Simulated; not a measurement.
Below is a relaxed structure of TiSi8Mo3. The cell was found from a structure generator's guess, not taken from experiment.

Level of theory: DFT PBE, scalar-relativistic, plane waves, PAW. Cutoff 420 eV, Γ-centred mesh, Gaussian smearing, no spin polarisation.

```xyz
12
Lattice="2.2833 -3.9642 0.0000 2.2833 3.9642 0.0000 0.0000 0.0000 9.1001" Properties=species:S:1:pos:R:3 pbc="T T T"
Ti    0.0000    0.0000    0.0000
Si    2.2833   -1.3293    0.0000
Si    2.2833    2.6539    6.8285
Si    2.2833   -1.3174    4.5500
Si    2.2833    2.6539    2.2716
Si    2.2833    1.3293    0.0000
Si    2.2833   -2.6539    6.8285
Si    2.2833    1.3174    4.5500
Si    2.2833   -2.6539    2.2716
Mo    2.2833    0.0000    6.8197
Mo    0.0000    0.0000    4.5500
Mo    2.2833    0.0000    2.2804
```

Formation energies are uncorrected and refer to the elements' standard structures at the same level.

Question: What space group does it have?

Answer: Cmmm (No. 65). Conventional cell: a = 4.567 Å, b = 7.928 Å, c = 9.100 Å. Ti is surrounded by 10 Si at 2.62–2.64 Å and 4 Mo at 3.23 Å; around Si on a site of symmetry m2m lie 5 Si at 2.63–2.66 Å, 3 Ti at 2.63–2.64 Å, 2 Mo at 2.64 Å and 4 Si at 3.22 Å; Si on a site of symmetry m has 5 Si at 2.62–2.65 Å, 1 Ti at 2.62 Å, 4 Mo at 2.63–2.65 Å and 4 Si at 3.22–3.23 Å; around Mo on a site of symmetry mm2 lie 10 Si at 2.62–2.65 Å, 2 Mo at 3.22 Å and 2 Ti at 3.23 Å; 2 more sites not described.

Question: What is its formation energy per atom?

Answer: −0.47 eV/atom. A negative formation energy is needed for stability but isn't enough: competing phases decide.

Question: Is it a metal?

Answer: Yes, bands cross the Fermi level on the 10×10×4 mesh.

The last run used a 10×10×4 mesh (in the run's order of axes) for its 12-atom cell and Gaussian smearing of 0.10 eV. Symmetry constrained the relaxation, so the result can be a saddle point.

Wall times with 12 atoms in the input, where recorded: PBE single point (2 runs), 2.8 to 9.4 s each; PBE cell relaxation, 36 s. They ran on 4 threads of Intel Xeon Platinum 8259CL (Skylake/Cascade Lake). Launch command: `dft run input.yaml --threads 4 --pin off --max-ram 8192MiB --backend cpu --events-out ev --progress --plain --runs-dir out`. This isn't a like-for-like benchmark. The hosts were shared, and the program was a development build.
